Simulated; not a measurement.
Method: DFT PBE, scalar-relativistic, plane waves, PAW. Settings: cutoff 420 eV, Γ-centred meshes spaced at most about 0.3 Å⁻¹, and about 0.25 Å⁻¹ or finer for metals (2π included), Gaussian smearing. No spin polarisation.

Temperature and zero-point effects are left out.

Compare these two cells of Ge4MoW, each relaxed at this level.

A.

```cif
data_structure
_symmetry_space_group_name_H-M 'Cmmm'
_symmetry_Int_Tables_number 65
_cell_length_a 4.7240
_cell_length_b 8.2863
_cell_length_c 4.7234
_cell_angle_alpha 90.000
_cell_angle_beta 90.000
_cell_angle_gamma 90.000
_cell_volume 184.89
loop_
_atom_site_label
_atom_site_type_symbol
_atom_site_symmetry_multiplicity
_atom_site_Wyckoff_symbol
_atom_site_fract_x
_atom_site_fract_y
_atom_site_fract_z
_atom_site_occupancy
Ge1 Ge 4 i 0.50000 0.16231 0.00000 1
Ge2 Ge 4 j 0.00000 0.16188 0.50000 1
Mo1 Mo 2 a 0.00000 0.00000 0.00000 1
W1 W 2 c 0.50000 0.00000 0.50000 1
```

B.

```cif
data_structure
_symmetry_space_group_name_H-M 'P4/mmm'
_symmetry_Int_Tables_number 123
_cell_length_a 3.3398
_cell_length_b 3.3398
_cell_length_c 8.2882
_cell_angle_alpha 90.000
_cell_angle_beta 90.000
_cell_angle_gamma 90.000
_cell_volume 92.45
loop_
_atom_site_label
_atom_site_type_symbol
_atom_site_symmetry_multiplicity
_atom_site_Wyckoff_symbol
_atom_site_fract_x
_atom_site_fract_y
_atom_site_fract_z
_atom_site_occupancy
Ge1 Ge 2 g 0.00000 0.00000 0.66274 1
Ge2 Ge 2 h 0.50000 0.50000 0.16145 1
Mo1 Mo 1 a 0.00000 0.00000 0.00000 1
W1 W 1 d 0.50000 0.50000 0.50000 1
```

Question: Which arrangement of the elements on these sites is preferred, and by what margin?

Answer: They are level within the accuracy (under 1 meV/atom apart). The two share one framework of sites and differ in which element sits where. A has space group Cmmm (No. 65), 15.4 Å³/atom and no gap on its mesh; B has space group P4/mmm (No. 123), 15.4 Å³/atom and no gap. Counting Ge atoms around Mo and W (those within 1.25 times the shortest such distance or 1.15 times the sum of covalent radii, 1.27 where that leaves under three), A and B both have Mo 10, W 10. In A, around Ge on its first site lie 5 Ge at 2.69–2.77 Å, 2 W at 2.72 Å, 3 Mo at 2.72–2.80 Å and 4 Ge at 3.34 Å; Mo has 10 Ge at 2.72–2.80 Å and 4 W at 3.34 Å; W has 10 Ge at 2.72–2.80 Å and 4 Mo at 3.34 Å; 1 more site not described. In B, Ge on its first site has 5 Ge at 2.70–2.77 Å, 4 W at 2.72 Å, 1 Mo at 2.80 Å and 4 Ge at 3.34 Å; Mo is surrounded by 10 Ge at 2.71–2.80 Å and 4 Mo at 3.34 Å; W has 10 Ge at 2.72–2.81 Å and 4 W at 3.34 Å; 1 more site not described. Both come from invented guesses. Shaken at random and relaxed again, B came back. The lowest form computed isn't among them: it has space group Pmc2_1 (No. 26), 16.1 Å³/atom and lies 25 meV/atom below the best shown. Checks on A: no imaginary mode on a 2×2×2 q mesh. Checks on B: no imaginary mode on a 2×2×1 q mesh.

The k mesh leaves some 4 meV/atom of noise in the energy of each metallic cell. Spin–orbit coupling, which can matter for W, is left out.
